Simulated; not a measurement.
Notes on TiO$_{2}$

```
Ti O
1.0
     4.48448    4.48448    0.00000
     4.48448   -4.48448    0.00000
     0.00000    0.00000    3.10045
Ti O
4 8
Direct
  0.00000 0.00000 0.00000
  0.50000 0.50000 0.00000
  0.00000 0.50000 0.50000
  0.50000 0.00000 0.50000
  0.30560 0.00000 0.00000
  0.80560 0.50000 0.00000
  0.00000 0.19440 0.50000
  0.50000 0.69440 0.50000
  0.19440 0.50000 0.00000
  0.69440 0.00000 0.00000
  0.00000 0.80560 0.50000
  0.50000 0.30560 0.50000
```

The numbers come from plane-wave PAW DFT: r2SCAN, collinear spin, 500 eV, 4×4×7 Γ-centred k points, gaussian occupations (width 0.0753 eV). Nothing was relaxed.

The state carries no moments; the state need not be the lowest.

Which atom feels the largest force, and which way?

The largest is on O6 (and as large on other atoms): 0.11 eV/Å, components (-0.08, -0.08, 0.00). It makes 0° with the line to a nearest neighbour, Ti2 at 1.94 Å, pointing towards it.

What does the stress say?

The pressure is -2.0 GPa (compression positive), so with the atoms held at these fractions the cell would first shrink. The principal stresses -14.5, 4.2, 4.2 GPa differ, so its shape would change too.

What is the formation energy?

-3.29 eV an atom against the elements' usual phases (free molecules for gases, crystals otherwise, with no correction for O₂ or N₂), so it is bound against them; other compounds may still compete. Relaxing would lower it.

What is the character of the valence top and the conduction bottom?

Within 0.7 eV of the edges, the states project mainly on O p (97 %) below the gap and on Ti d (92 %) above it.

Describe some of the short contacts.

Ti–O at 1.94 Å: least valence density 0.73 e/Å³ and ELF 0.21 there. Both are smooth PAW fields, read partly inside the augmentation spheres.

Is there a gap, and of what kind?

The gap is 2.19 eV, direct at the points sampled.

How is the charge shared?

Bader charges in e: Ti +2.39, O -1.20. In the mean Ti gives up most and O takes most.

Origin: a known structure type with other elements, at an estimated volume, so it need not be a known compound.

Time and hardware: the run behind this (12 atoms in its input) took 1.9 min of wall time on 2 threads (processor not recorded). The program was a development build.
